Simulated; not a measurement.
# Structure optimisation: ytterbium, simple cubic

Method: DFT, RPBE, plane waves (420 eV) with PAW, scalar-relativistic. (PAW data from PBE, frozen cores regenerated.)

k-point mesh 9×9×9, Fermi-Dirac smearing 0.1 eV, no spin polarisation. Cell and atoms relax.

Starting structure:

```
CELL_PARAMETERS angstrom
3.54590 0.00000 0.00000
0.00000 3.54590 0.00000
0.00000 0.00000 3.54590
ATOMIC_POSITIONS crystal
Yb 0.00000 0.00000 0.00000
```

**Question.** The pressure at the start is -0.2 GPa. By how much does the volume change?

**Answer.** From 44.58 to 43.53 Å³ per atom, -2.4 %. The final cell has a = 3.518 Å.

**Question.** How much energy does the relaxation gain?

**Answer.** 0.7 meV per atom.

Path of the relaxation (the plane waves are chosen anew near the end, which can shift the energy a little):

```tsv
step	E − E(final) (meV/atom)	V (Å³/atom)	P (GPa)	max force (eV/Å)
0	0.69	44.584	-0.21	0.000
1	0.31	44.310	-0.15	0.000
2	-0.28	43.530	0.01	0.000
3	0.00	43.530	0.00	0.000
```

Timing: the RPBE relaxation behind this took 2 s of wall time on 2 threads (processor not recorded). The program was a development build.
